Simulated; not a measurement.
# Gaps and volumes of ordered B(Sb,Bi) (zincblende)

Small ordered supercells, each relaxed with r2SCAN; x is the share of Bi. They stand for particular orderings, not for the random alloy. All cells are spin-unpolarised, without nuclear motion, and some may be hypothetical.

BiB₂Sb (R3m, 4 atoms):
```cif
data_structure
_symmetry_space_group_name_H-M 'R3m:H'
_symmetry_Int_Tables_number 160
_cell_length_a 3.7933
_cell_length_b 3.7933
_cell_length_c 18.6054
_cell_angle_alpha 90.000
_cell_angle_beta 90.000
_cell_angle_gamma 120.000
_cell_volume 231.85
loop_
_atom_site_label
_atom_site_type_symbol
_atom_site_symmetry_multiplicity
_atom_site_Wyckoff_symbol
_atom_site_fract_x
_atom_site_fract_y
_atom_site_fract_z
_atom_site_occupancy
Sb1 Sb 3 a 0.00000 0.00000 0.00034 1
Bi1 Bi 3 a 0.33333 0.66667 0.16638 1
B1 B 3 a 0.33333 0.66667 0.29477 1
B2 B 3 a 0.00000 0.00000 0.12185 1
```

BiB₂Sb (P-4m2, 4 atoms):
```cif
data_structure
_symmetry_space_group_name_H-M 'P-4m2'
_symmetry_Int_Tables_number 115
_cell_length_a 3.7932
_cell_length_b 3.7932
_cell_length_c 5.3646
_cell_angle_alpha 90.000
_cell_angle_beta 90.000
_cell_angle_gamma 90.000
_cell_volume 77.19
loop_
_atom_site_label
_atom_site_type_symbol
_atom_site_symmetry_multiplicity
_atom_site_Wyckoff_symbol
_atom_site_fract_x
_atom_site_fract_y
_atom_site_fract_z
_atom_site_occupancy
Sb1 Sb 1 a 0.00000 0.00000 0.00000 1
B1 B 2 g 0.00000 0.50000 0.76182 1
Bi1 Bi 1 c 0.50000 0.50000 0.50000 1
```

Bi₃B₄Sb (I-42m, 8 atoms):
```cif
data_structure
_symmetry_space_group_name_H-M 'I-42m'
_symmetry_Int_Tables_number 121
_cell_length_a 5.4277
_cell_length_b 5.4277
_cell_length_c 10.8540
_cell_angle_alpha 90.000
_cell_angle_beta 90.000
_cell_angle_gamma 90.000
_cell_volume 319.76
loop_
_atom_site_label
_atom_site_type_symbol
_atom_site_symmetry_multiplicity
_atom_site_Wyckoff_symbol
_atom_site_fract_x
_atom_site_fract_y
_atom_site_fract_z
_atom_site_occupancy
Sb1 Sb 2 a 0.00000 0.00000 0.00000 1
B1 B 8 i 0.25827 0.25827 0.37796 1
Bi1 Bi 4 d 0.50000 0.00000 0.25000 1
Bi2 Bi 2 b 0.50000 0.50000 0.00000 1
```

d is direct, i indirect.
```csv
cell,x,volume (Å³/atom),"gap, PBE (eV)","gap, r2SCAN (eV)","gap, HSE06 (eV)"
"BiB2Sb (R3m, 4 atoms)",0.500,19.32,0.59 i (Γ → F),0.70 i (Γ → F),1.08 i (Γ → F)
"BiB2Sb (P-4m2, 4 atoms)",0.500,19.30,0.64 i (Γ → Γ–Z (0.40)),0.75 i (Γ → Γ–Z (0.40)),1.14 i (Γ → Γ–Z (0.40))
"Bi3B4Sb (I-42m, 8 atoms)",0.750,19.99,0.56 i (Γ → X),0.68 i (Γ → X),1.10 i (Γ → X)
```

Spin-orbit coupling is left out; in compounds of Pb, Bi, Tl or Hg it can lower a gap by up to about 1 eV, split its edges or invert the bands.

Where an edge lies off the special points, it is a point of the mesh or the k point where a search put PBE's edge or least direct gap, reused for the other functionals, whose own edges may lie a little apart.

The meshes of the hybrids are coarse, so their gaps aren't converged to the digits shown.

Wall time of the runs with 4 to 8 atoms in the input: PBE band structure (3 runs), 6.3 to 18 s each on 2 threads; r2SCAN single point (3 runs), 9.1 to 17 s each on 2 threads; PBE relaxation (3 runs), 15 to 48 s each on 2 threads; r2SCAN relaxation (3 runs), 22 to 49 s each on 2 threads; HSE06 single point (3 runs), 53 s to 5.1 min each on 2 threads, plus one NVIDIA H100 GPU for one of the runs. They ran on 2 threads of AMD EPYC 7R13 (Zen 3) or Intel Xeon 6975P-C (Granite Rapids), where recorded, plus one NVIDIA H100 GPU for one of the runs. Launch command of the longest: `dft run input.yaml --threads 2 --pin off --max-ram 2211MiB --backend cpu --events-out ev --progress --plain --runs-dir out`. This isn't a like-for-like benchmark. Some hosts were shared, so the times are rough. The program was a development build.
